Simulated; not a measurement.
Level of theory: DFT PBE, scalar-relativistic, plane waves, PAW. Settings: cutoff 420 eV, Γ-centred meshes spaced at most about 0.3 Å⁻¹, and about 0.25 Å⁻¹ or finer for metals (2π included), Gaussian smearing. No spin polarisation.

Each guess is relaxed in cell and atoms at zero pressure, on a coarse mesh first where it starts far from rest and then on a converged one. The steps can't lower the symmetry of the start, but it can rise. Energies are static (0 K, no zero-point motion).

Two unrelaxed guesses for Si₄N:

A.

```
CELL_PARAMETERS angstrom
2.64623 1.52780 3.14017
-2.64623 1.52780 3.14017
0.00000 -3.05560 3.14017
ATOMIC_POSITIONS crystal
Si 0.66713 0.09703 0.66713
Si 0.66713 0.66713 0.09703
Si 0.09703 0.66713 0.66713
Si 0.38295 0.38295 0.38295
N 0.08826 0.08826 0.08826
```

B.

```
CELL_PARAMETERS angstrom
-1.70364 2.81688 3.25435
1.70364 -2.81688 3.25435
1.70364 2.81688 -3.25435
ATOMIC_POSITIONS crystal
Si 0.15080 0.34410 0.80670
Si 0.84920 0.65590 0.19330
Si 0.46260 0.65590 0.80670
Si 0.53740 0.34410 0.19330
N 0.00000 0.00000 0.00000
```

Question: Where do they end, and which end is lower?

Answer: A ends lower, by 181 meV/atom. A: R3m at 15.2 Å³/atom → R3m at 13.9 Å³/atom; B: Immm at 12.5 Å³/atom → Immm at 16.4 Å³/atom. Counting Si atoms around N (those within 1.25 times the shortest such distance or 1.15 times the sum of covalent radii, 1.27 where that leaves under three), the end of A and the end of B both have N 4. The end of A holds Si–Si units of three or more atoms (shortest 2.39 Å); the end of B holds Si–Si nets (shortest 2.36 Å). End of A. Conventional cell: a = 6.706 Å, c = 5.356 Å. Around Si on a site of symmetry m lie 1 N at 1.88 Å and 1 Si at 2.39 Å; Si on a site of symmetry 3m is surrounded by 1 N at 1.78 Å and 3 Si at 2.39 Å; around N lie 4 Si at 1.78–1.88 Å. End of B. Conventional cell: a = 3.983 Å, b = 5.674 Å, c = 7.262 Å. Si has 1 N at 1.93 Å and 3 Si at 2.36–2.37 Å; around N lie 4 Si at 1.93 Å.

Ends held by symmetry can be saddle points. Neither end is the lowest form computed: that has space group P-1 (No. 2) and lies 201 meV/atom below the better end. Even the lowest of the cells shown lies +0.19 eV/atom against the elements. Some structure types and database cells were kept out of the candidates from the start, so a known form may be missing.
